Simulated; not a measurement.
All numbers below come from an electronic-structure code, DFT PBE, scalar-relativistic, plane waves, PAW. Settings: cutoff 420 eV, Γ-centred meshes spaced at most about 0.3 Å⁻¹, and about 0.25 Å⁻¹ or finer for metals (2π included), Gaussian smearing. No spin polarisation.

Each guess is relaxed in cell and atoms at zero pressure, on a coarse mesh first where it starts far from rest and then on a converged one. The steps can't lower the symmetry of the start, but it can rise. Energies are static (0 K, no zero-point motion).

Two unrelaxed guesses for Al2Pt:

A.

```cif
data_structure
_symmetry_space_group_name_H-M 'P4mm'
_symmetry_Int_Tables_number 99
_cell_length_a 4.0627
_cell_length_b 4.0627
_cell_length_c 5.8941
_cell_angle_alpha 90.000
_cell_angle_beta 90.000
_cell_angle_gamma 90.000
_cell_volume 97.28
loop_
_atom_site_label
_atom_site_type_symbol
_atom_site_symmetry_multiplicity
_atom_site_Wyckoff_symbol
_atom_site_fract_x
_atom_site_fract_y
_atom_site_fract_z
_atom_site_occupancy
Al1 Al 1 b 0.50000 0.50000 0.13457 1
Al2 Al 1 a 0.00000 0.00000 0.29266 1
Al3 Al 2 c 0.50000 0.00000 0.99624 1
Pt1 Pt 2 c 0.50000 0.00000 0.49875 1
```

B.

```cif
data_structure
_symmetry_space_group_name_H-M 'Pba2'
_symmetry_Int_Tables_number 32
_cell_length_a 4.3881
_cell_length_b 4.8750
_cell_length_c 4.3936
_cell_angle_alpha 90.000
_cell_angle_beta 90.000
_cell_angle_gamma 90.000
_cell_volume 93.99
loop_
_atom_site_label
_atom_site_type_symbol
_atom_site_symmetry_multiplicity
_atom_site_Wyckoff_symbol
_atom_site_fract_x
_atom_site_fract_y
_atom_site_fract_z
_atom_site_occupancy
Al1 Al 4 c 0.21614 0.61858 0.38937 1
Pt1 Pt 2 b 0.50000 0.00000 0.80676 1
```

Task: Where do they end, and which end is lower?

Result: B ends lower, by 183 meV/atom. A: P4mm at 16.2 Å³/atom → P4mm at 16.8 Å³/atom; B: Pba2 at 15.7 Å³/atom → P4/mbm at 16.8 Å³/atom. Counting all near atoms (those within 1.25 times the shortest distance at each site; a plus sign parts nearer from farther groups; a slash parts the counts of unlike sites), the end of A has Al 1+8/4+8, Pt 5+4 and the end of B has Al 7+4, Pt 10. End of A. Conventional cell: a = 2.888 Å, c = 6.024 Å. Al on its first site has 4 Pt at 2.57 Å and 8 Al at 2.85–2.89 Å; Al on its second site has 1 Pt at 2.48 Å and 8 Al at 2.85–2.89 Å; Pt has 5 Al at 2.48–2.57 Å and 4 Pt at 2.89 Å. End of B. Conventional cell: a = 5.958 Å, c = 2.837 Å. Al has 4 Pt at 2.64 Å, 3 Al at 2.80–2.84 Å and 4 Al at 3.14 Å; Pt is surrounded by 8 Al at 2.64 Å and 2 Pt at 2.84 Å.

Ends held by symmetry can be saddle points. Neither end is the lowest form computed: that has the fluorite type, space group Fm-3m (No. 225), is reached from a cell as deposited in COD and lies 257 meV/atom below the better end. These runs have no spin–orbit coupling, which can matter for Pt. Some structure types and database cells were kept out of the candidates from the start, so a known form may be missing.
